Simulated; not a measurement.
Method: DFT PBE, scalar-relativistic, plane waves, PAW. All cells share a 420 eV cutoff and Γ-centred k meshes spaced at most about 0.3 Å⁻¹ (about 0.25 or finer for metals, 2π included). No spin polarisation.

These are static total energies at zero pressure.

Two relaxed structures of Hf3SnSe8:

A.

```xyz
12
Lattice="6.6237 0.0000 0.0000 0.0000 3.7831 0.0000 -0.1651 0.0000 14.1776" Properties=species:S:1:pos:R:3 pbc="T T T"
Hf    0.0000    0.0000    0.0000
Hf   -0.0825    0.0000    7.0888
Hf    3.3119    1.8915    0.0000
Sn    3.2293    1.8915    7.0888
Se    1.1088    1.8915    1.5635
Se    0.9553    1.8915    8.6927
Se    4.4216    0.0000    1.5623
Se    4.3598    0.0000    8.6908
Se    2.0989    0.0000    5.4867
Se    2.0371    0.0000   12.6152
Se    5.5034    1.8915    5.4849
Se    5.3498    1.8915   12.6140
```

B.

```xyz
12
Lattice="3.7973 0.0000 0.0000 -1.8986 3.2885 0.0000 0.0000 0.0000 28.1970" Properties=species:S:1:pos:R:3 pbc="T T T"
Hf    0.0000    0.0000   21.1771
Hf    0.0000    0.0000    0.0000
Hf    0.0000    0.0000    7.0199
Sn    0.0000    0.0000   14.0985
Se    0.0000    2.1924   22.7421
Se    0.0000    2.1924    1.5652
Se    0.0000    2.1924    8.5853
Se    0.0000    2.1924   15.7167
Se    1.8986    1.0962   26.6318
Se    1.8986    1.0962    5.4549
Se    1.8986    1.0962   12.4803
Se    1.8986    1.0962   19.6117
```

Question: Which placement of the atoms is lower in energy, and by how much?

Answer: B is lower, by 25 meV/atom. The two share one framework of sites and differ in which element sits where. A has Hf and Sn ordered on cadmium iodide sites, space group P2/m (No. 10), 29.6 Å³/atom and no gap on its mesh; B has Hf and Sn ordered on cadmium iodide sites, space group P-3m1 (No. 164), 29.3 Å³/atom and a gap of 0.44 eV. Counting Se atoms around Hf and Sn (those within 1.25 times the shortest such distance or 1.15 times the sum of covalent radii, 1.27 where that leaves under three), A and B both have Hf 6, Sn 6. Both come from invented guesses. Shaken at random and relaxed again, A came back. Shaken at random and relaxed again, B came back.

The k mesh leaves some 4 meV/atom of noise in the energy of each metallic cell. No dispersion correction is applied, so the spacing and binding between layers, chains or molecules are poorly described (P2/m, P-3m1), and this can change margins and order among such cells. Spin–orbit coupling, which can matter for Hf, is left out. Kohn–Sham gaps at this level usually fall short of measured ones. The zero gap of P2/m may come from the functional, which often closes small gaps.
